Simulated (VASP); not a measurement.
# Find the fault: F₂, atomisation energy

F₂, molecule in box, 2 atoms in the cell. BLYP; PAW potentials F (PBE set).

The run ends normally, but its results are wrong: atomisation energy 2.528 in place of 2.085 eV.

The input:

INCAR.step1:
```
PREC     = Accurate       # precision mode
ENCUT    = 525            # plane-wave cutoff, eV
EDIFF    = 1E-6           # SCF threshold, eV
ISMEAR   = 0              # smearing method
SIGMA    = 0.002          # smearing width, eV
LREAL    = F              # projectors in reciprocal space
LASPH    = T              # aspherical terms in the spheres
ALGO     = All            # electronic algorithm
NELM     = 300            # most SCF steps
LWAVE    = F              # write WAVECAR
LCHARG   = F              # write CHGCAR
GGA      = B5             # functional
ALDAX    = 1.0          
AGGAX    = 1.0          
AGGAC    = 1.0          
ALDAC    = 0.0          
ISYM     = 0            
ISPIN    = 2              # spin polarisation
MAGMOM   = 1              # initial moments
ISEARCH  = 1            
LMAXMIX  = 4              # l up to which the mixer works
NBANDS   = 10             # bands
```

INCAR.step2, as INCAR.step1 but for:
```
- SIGMA = 0.002
- ALGO = All
- NELM = 300
- ISPIN = 2
- MAGMOM = 1
- ISEARCH = 1
- LMAXMIX = 4
- NBANDS = 10
+ SIGMA = 0.01
+ ALGO = Normal
+ NELM = 120
+ IBRION = 2
+ NSW = 40
+ EDIFFG = -0.01
```

KPOINTS:
```
Automatic mesh
0
Gamma
  1 1 1
  0 0 0
```

POSCAR.step1:
```
F
1.0
    3.5000000000      0.0000000000      0.0000000000
    0.0000000000      3.9000000000      0.0000000000
    0.0000000000      0.0000000000      4.3000000000
F
1
Direct
    0.5000000000      0.5000000000      0.5000000000
```

POSCAR.step2:
```
F
1.0
   11.2200000000      0.0000000000      0.0000000000
    0.0000000000     11.2200000000      0.0000000000
    0.0000000000      0.0000000000     11.2200000000
F
2
Direct
    0.4454193095      0.5198624156      0.4724181352
    0.5545806905      0.4801375844      0.5275818648
```

Commands (each step's output is kept before the next begins):
```
cat potpaw_PBE.64/F/POTCAR > POTCAR
cp INCAR.step1 INCAR
cp POSCAR.step1 POSCAR
mpirun -np 4 vasp_gam > vasp.out
rm WAVECAR CHG
cp INCAR.step2 INCAR
cp POSCAR.step2 POSCAR
mpirun -np 4 vasp_gam > vasp.out
```

## Answer

Cause: box of the atom far too small (3.5 Å). The atom overlaps its periodic images, so it isn't free.

Box of the free atom (Å): 3.5 becomes 12.

Changes that mend it:
```
(POSCAR.step1)
-    3.5000000000      0.0000000000      0.0000000000
-    0.0000000000      3.9000000000      0.0000000000
-    0.0000000000      0.0000000000      4.3000000000
+   12.0000000000      0.0000000000      0.0000000000
+    0.0000000000     12.4000000000      0.0000000000
+    0.0000000000      0.0000000000     12.8000000000
```

The working inputs serve as the yardstick here. Their own meshes and cutoffs needn't be converged.

Cost: 3 timed runs behind this (inputs of 2 atoms) took 53 s to 54 min of wall time each, on 4 MPI ranks of Intel Xeon 6975P-C (Granite Rapids). Of these: BLYP relaxation, 54 min. The hosts were shared, so the times are rough.
